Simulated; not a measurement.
## Lattice vibrations of SrZr$_{2}$O$_{3}$ at Γ

The calculation used DFT PBE, scalar-relativistic, plane waves, PAW. Plane waves to 420 eV; Γ-centred k mesh 12×12×12; Gaussian smearing of 0.10 eV. No spin polarisation. Phonons by linear response, acoustic sum rule imposed.

The cell, relaxed at this level:
```yaml
crystal:
  lattice:
    - [-1.67080, 2.18617, 5.85253]
    - [1.67080, -2.18617, 5.85253]
    - [1.67080, 2.18617, -5.85253]
  atoms:
    - { symbol: Sr, position: [0.50000, 0.00000, 0.50000] }
    - { symbol: Zr, position: [0.81819, 0.31819, 0.50000] }
    - { symbol: Zr, position: [0.18181, 0.68181, 0.50000] }
    - { symbol: O, position: [0.00000, 0.50000, 0.50000] }
    - { symbol: O, position: [0.32923, 0.32923, 0.00000] }
    - { symbol: O, position: [0.67077, 0.67077, 0.00000] }
```

It was reached by relaxing an invented guess, and it needn't be the stable form of this composition. In a metal, frequencies depend on the k mesh and the smearing, soft modes most.

Question: Is this structure stable against zone-centre distortions?

Answer: Yes, at Γ: no optical mode is imaginary. Strains and other wave vectors aren't tested by this run.

Question: List the optical modes at Γ (i marks imaginary ones).

Answer:
```csv
frequency (cm⁻¹),degeneracy
133,1
140,1
142,1
166,1
191,1
217,1
262,1
298,1
340,1
341,1
402,1
406,1
411,1
445,1
495,1
```

Timing: the PBE phonon run behind this took 7.3 min (wall time) on 3 threads of Intel Xeon 6975P-C (Granite Rapids), with a peak memory of 2.8 GiB. Command: `dft run input.yaml --threads 3 --pin off --max-ram 7680MiB --backend cpu --events-out ev --progress --plain --runs-dir out`. The host was shared, and the program was a development build.
